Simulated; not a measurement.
## Eigenvalues along a path: BP (wurtzite type)

```yaml
crystal:
  lattice:
    - [2.59138, 0.00000, 0.00000]
    - [-1.29569, 2.24420, 0.00000]
    - [0.00000, 0.00000, 4.44897]
  atoms:
    - { symbol: B, position: [0.33333, 0.66667, 0.00677] }
    - { symbol: B, position: [0.66667, 0.33333, 0.50677] }
    - { symbol: P, position: [0.33333, 0.66667, 0.36923] }
    - { symbol: P, position: [0.66667, 0.33333, 0.86923] }
```

The cell comes from a relaxation on PAW files under the same functional, begun from a prototype that needn't be the stable phase.

Computed with an electronic-structure code; functional PBE, scalar-relativistic. Settings: a Γ-centred 11×11×6 k mesh, Fermi–Dirac smearing of 0.05 eV, no spin polarisation. Methods: LAPW: all electrons, basis error target 1 meV/atom.

This run: volume at 0.55 of the series' base cell.

Path points, in fractions of the reciprocal vectors: Γ (0.000, 0.000, 0.000), M (0.500, 0.000, 0.000), K (0.333, 0.333, 0.000), A (0.000, 0.000, 0.500), L (0.500, 0.000, 0.500), H (0.333, 0.333, 0.500). Levels in eV from the Fermi level; bands 11 to 20, counted from the lowest band of the run. The gap is zero, the pressure 284.9 GPa.

```
# k(1/Å) point b11 b12 b13 b14 b15 b16 b17 b18 b19 b20
0.000 Γ -21.56 -16.11 -14.13 -1.81 -1.81 -1.09 0.79 0.79 4.87 5.24
0.350 - -21.16 -15.72 -13.77 -3.97 -2.80 -1.36 -0.54 0.36 4.27 5.42
0.700 - -19.98 -14.57 -12.70 -7.89 -4.29 -3.56 -2.58 -0.75 2.90 4.28
1.050 - -18.02 -12.91 -11.57 -10.94 -6.88 -5.31 -5.07 -1.65 1.74 3.35
1.400 M -15.74 -14.87 -10.38 -9.76 -9.17 -7.08 -5.67 -1.97 1.34 3.16
1.602 - -15.62 -14.75 -10.27 -9.65 -9.07 -7.02 -6.69 -2.71 2.03 2.57
1.804 - -15.25 -14.38 -9.97 -9.29 -8.76 -8.65 -6.93 -4.33 0.23 5.17
2.006 - -14.63 -13.83 -10.91 -9.22 -8.73 -8.22 -7.03 -6.13 -1.22 8.03
2.208 K -13.79 -13.79 -12.09 -8.47 -8.47 -7.56 -7.46 -7.46 -1.75 9.63
2.612 - -16.87 -12.04 -10.78 -10.04 -9.95 -6.36 -5.50 -5.35 -0.21 7.24
3.016 - -19.45 -14.07 -12.22 -7.99 -6.81 -3.68 -2.88 -2.63 2.98 5.43
3.420 - -21.03 -15.59 -13.65 -4.28 -3.46 -1.43 -0.73 -0.02 4.66 5.43
3.825 Γ -21.56 -16.11 -14.13 -1.81 -1.81 -1.09 0.79 0.79 4.87 5.24
4.001 - -21.46 -16.88 -13.19 -1.83 -1.74 -1.74 0.66 0.66 5.28 5.28
4.178 - -21.16 -18.04 -11.52 -3.52 -1.52 -1.52 0.30 0.30 5.44 5.44
4.354 - -20.66 -19.09 -9.63 -5.53 -1.16 -1.16 -0.20 -0.20 5.79 5.79
4.531 A -19.97 -19.97 -7.61 -7.61 -0.71 -0.71 -0.71 -0.71 6.34 6.34
4.881 - -19.58 -19.58 -7.31 -7.31 -2.68 -2.68 -1.56 -1.56 5.20 5.20
5.231 - -18.40 -18.40 -6.87 -6.87 -6.01 -6.01 -2.96 -2.96 3.75 3.75
5.581 - -16.49 -16.49 -10.29 -10.29 -5.18 -5.18 -3.95 -3.95 2.67 2.67
5.931 L -14.47 -14.47 -12.95 -12.95 -4.52 -4.52 -4.29 -4.29 2.17 2.17
6.133 - -14.34 -14.34 -12.83 -12.83 -5.40 -5.40 -4.31 -4.31 2.68 2.68
6.335 - -13.97 -13.97 -12.49 -12.49 -7.31 -7.31 -4.16 -4.16 3.28 3.28
6.537 - -13.39 -13.39 -11.95 -11.95 -9.32 -9.32 -3.97 -3.97 3.88 3.88
6.739 H -12.89 -12.89 -11.55 -11.55 -10.52 -10.52 -3.87 -3.87 4.43 4.43
7.143 - -15.36 -15.36 -9.79 -9.79 -8.54 -8.54 -4.46 -4.46 4.18 4.18
7.547 - -17.88 -17.88 -6.77 -6.77 -6.17 -6.17 -4.98 -4.98 5.17 5.17
7.951 - -19.44 -19.44 -7.22 -7.22 -3.00 -3.00 -2.08 -2.08 5.43 5.43
8.355 A -19.97 -19.97 -7.61 -7.61 -0.71 -0.71 -0.71 -0.71 6.34 6.34
```

Run time: the run behind this (4 atoms in its input) took 23 s on one thread of Intel Xeon Platinum 8488C (Sapphire Rapids), with a peak memory of 0.41 GiB. Launch command: `dft run input.yaml --threads 1 --pin off --max-ram 3072MiB --backend cpu --events-out ev --progress --plain --runs-dir out`. The host was shared, and the program was a development build.
